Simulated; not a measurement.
Structures of Fe3B: which is lowest?

Plane-wave DFT with scalar-relativistic PAW potentials, cutoff 420 eV, Γ-centred meshes chosen by cell and gap, Gaussian smearing with energies taken to zero width. Every cell was relaxed (cell and atoms) in a run of its own, within the symmetry of its start. Functional: PBE.

Relaxed structures (starts from databases or built by putting these elements on another compound's sites):
A. Pm-3n, 8 atoms in the computed cell, a = 4.273 Å; sites (symmetry × multiplicity) Fe -4m.2 × 6, B m-3. × 2; start: built
B. Fm-3m, 4 atoms in the computed cell, a = 5.320 Å; sites (symmetry × multiplicity) Fe -43m × 8 + m-3m × 4, B m-3m × 4; start: built

Problem. Rank them by energy. Could pressure change the order?

Solution.
```tsv
structure	group	E − E(lowest) (meV/atom)	V (Å³/atom)	gap on mesh (eV)
B	Fm-3m	0.0	9.41	0.00
A	Pm-3n	33	9.75	0.00
```

B is lowest, 33 meV/atom under A. The lowest is also the densest of these, so pressure wouldn't bring one of the others in at first order. Other structures may lie lower than all of these, and vibrations aren't counted.

Only parallel moments were tried here. Magnetic cells started from one order each; another order can shift an energy by tens of meV per atom.

Cost: of two timed runs behind this (PBE cell relaxation; inputs of 4 to 8 atoms), the shorter needed 88 s of wall time and the longer 3.5 min, on one thread of Arm Neoverse V2 or Intel Xeon Platinum 8488C (Sapphire Rapids). The hosts were shared with other jobs. The program was a development build.
